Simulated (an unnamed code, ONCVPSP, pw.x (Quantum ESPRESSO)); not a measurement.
## N (Z = 7): does the ONCV potential hold in the solid?

nitrogen, optimised norm-conserving Vanderbilt (ONCV), made with ONCVPSP 4.0.1.1 (patched build) (LDA (Perdew-Wang 92), scalar-relativistic). Core [He], reference 2s1 2p4. Waves: 2s: rc 0.90 bohr, ncon 5, nbas 8, qcut 7.4 1/bohr, 2 projectors, debl 3.9 Ha; 2p: rc 2.55 bohr, ncon 4, nbas 8, qcut 6 1/bohr, 2 projectors, debl 3.7 Ha; d scattering state at 0.42 Ha: rc 2.75 bohr, ncon 3, nbas 7, qcut 3.9 1/bohr, 2 projectors, debl 0.5 Ha. Local part: polynomial inside 0.85 bohr (lpopt 5, dvloc0 0 Ha). Core correction: polynomial model core, fcfact 0.5.

Crystal test: fcc N in pw.x 7.5, no spin, 18³ k-points, Fermi–Dirac smearing 0.01 Ry, cutoffs 170/680 Ry. The lattice is a test structure that the element need not adopt, and mesh and smearing are coarse. Spin polarisation is left out.

pw.x input:

```
&control
  calculation='scf', prefix='x', pseudo_dir='./', outdir='./tmp', tstress=.true., disk_io='none'
/
&system
  ibrav=0, nat=1, ntyp=1, ecutwfc=170, ecutrho=680, nbnd=9,
  occupations='smearing', smearing='fd', degauss=0.01
/
&electrons
  conv_thr=1e-09, mixing_beta=0.4, electron_maxstep=70
/
ATOMIC_SPECIES
N 1.0 N.UPF
CELL_PARAMETERS angstrom
  0.00000000 1.52326687 1.52326687
  1.52326687 0.00000000 1.52326687
  1.52326687 1.52326687 0.00000000
ATOMIC_POSITIONS crystal
N 0.0000 0.0000 0.0000
K_POINTS automatic
18 18 18 0 0 0
```

```bash
pw.x < N.scf.in > N.scf.out
```

Q: How does the run end?

A: It converges; the pressure is 7.89 GPa against -0.19 GPa from all-electron LAPW. The largest radius (2.75 bohr) exceeds half the bond length (2.04 bohr), so the spheres overlap, which is one possible source of error among others. This is a poor potential for the solid. The free energy does not fall steadily as the cutoff rises, most likely since the density grid, which shrinks with it, is too coarse for the model core; the lower cutoffs are not converged. The generator flags a localised state at positive energy (d at 35 eV). The log shows:

```
     scf convergence threshold =      1.0E-09
     Exchange-correlation= SLA  PW   NOGX NOGC
     number of k points=   195  Fermi-Dirac smearing, width (Ry)=  0.0100
     iteration #  1     ecut=   170.00 Ry     beta= 0.40
     c_bands:  1 eigenvalues not converged
     c_bands:  1 eigenvalues not converged
     c_bands:  1 eigenvalues not converged
     total energy              =     -20.04691630 Ry
     estimated scf accuracy    <       0.00349993 Ry
     iteration #  2     ecut=   170.00 Ry     beta= 0.40
     total energy              =     -20.04663795 Ry
     estimated scf accuracy    <       0.00074334 Ry
     iteration #  3     ecut=   170.00 Ry     beta= 0.40
     c_bands:  1 eigenvalues not converged
     [... 3 repeated lines left out ...]
     total energy              =     -20.04674422 Ry
     estimated scf accuracy    <       0.00000985 Ry
     iteration #  4     ecut=   170.00 Ry     beta= 0.40
     [... 31 repeated lines left out ...]
     total energy              =     -20.04674562 Ry
     estimated scf accuracy    <       0.00000003 Ry
     iteration #  5     ecut=   170.00 Ry     beta= 0.40
     [... 7 repeated lines left out ...]
     total energy              =     -20.04674568 Ry
     estimated scf accuracy    <          3.0E-09 Ry
     iteration #  6     ecut=   170.00 Ry     beta= 0.40
     the Fermi energy is    10.1008 ev
!    total energy              =     -20.04674568 Ry
     estimated scf accuracy    <          1.4E-10 Ry
     smearing contrib. (-TS)   =      -0.00280771 Ry
     The total energy is F=E-TS. E is the sum of the following terms:
     one-electron contribution =       4.54177566 Ry
     hartree contribution      =       1.18745541 Ry
     xc contribution           =      -5.86361993 Ry
     ewald contribution        =     -19.90954911 Ry
     convergence has been achieved in   6 iterations
          total   stress  (Ry/bohr**3)                   (kbar)     P=       78.94
     Message from routine punch:
     Nothing written, as per user request (disk_io='none')
```

Run time: one of the runs behind this, made with ONCVPSP, took 4.2 s (wall time) on one thread of Arm Neoverse N1. The command was `oncvpsp.x < N.dat > N.out`. The host was shared with other jobs, which can slow a run.
